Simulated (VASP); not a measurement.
Wanted: the native input for a VASP 6.6.1 run.

* Task: single point
* Functional: r2SCAN
* Potentials or basis: VASP PAW PBE potentials, release 64 (Cr_pv, N)
* Cutoff: 520 eV
* k mesh: 7 × 7 × 7
* Occupations: gaussian, width 0.05 eV
* Spin: collinear spin, random start
* Starting moments: [1.36, 0.0] μB
* Hubbard terms: Cr d U = 3 eV
* Further INCAR settings: ALGO = Normal; EDIFF = 1e-06

The structure of CrN lies in POSCAR:

```
CrN
1.0
    2.6064777300      0.0000000000      0.0000000000
    0.0000000000      2.6064777300      0.0000000000
    0.0000000000      0.0000000000      2.6064777300
Cr N
1 1
Direct
    0.0000000000      0.0000000000      0.0000000000
    0.5000000000      0.5000000000      0.5000000000
```

The cell comes from a database or a generator and needn't be the stable form of this composition.

One way to write it, as run:

INCAR

```
PREC = Accurate
ENCUT = 520
EDIFF = 1E-6
ISMEAR = 0
SIGMA = 0.05
LREAL = F
LASPH = T
NELM = 100
ALGO = Normal
ISIF = 2
LWAVE = F
LCHARG = T
ISPIN = 2
MAGMOM = 1.36 0
LORBIT = 11
LMAXMIX = 4
LDAU = T
LDAUTYPE = 2
LDAUL = 2 -1
LDAUU = 3 0
LDAUJ = 0 0
LDAUPRINT = 1
METAGGA = R2SCAN
LMIXTAU = T
LELF = T
LVHAR = T
```

KPOINTS

```
regular mesh
0
Gamma
  7 7 7
```

Potentials or basis: VASP PAW PBE potentials, release 64 (Cr_pv, N).

Run with:

```sh
$ cat potpaw_PBE.64/Cr_pv/POTCAR potpaw_PBE.64/N/POTCAR > POTCAR
$ mpirun -np 1 vasp_std > vasp.out
```

It gave:

```
Pressure                                              : 18.1 GPa
Band gap on the k mesh                                : none (metal or under the smearing width)
Net moment                                            : 3.00 μB per cell
Site moments                                          : Cr +3.62; N -0.56 μB
Valence electrons inside the program's atomic spheres : Cr 10.83; N 3.68
```

Caveat: the PAW data sets were made with another functional, which shifts forces and pressure a little; a cell with one magnetic atom can't hold antiferromagnetic order, which such compounds often take.

It took 66 s on 1 thread of Intel(R) Xeon(R) 6975P-C (Granite Rapids), on a shared host, peak memory 0.14 GiB.
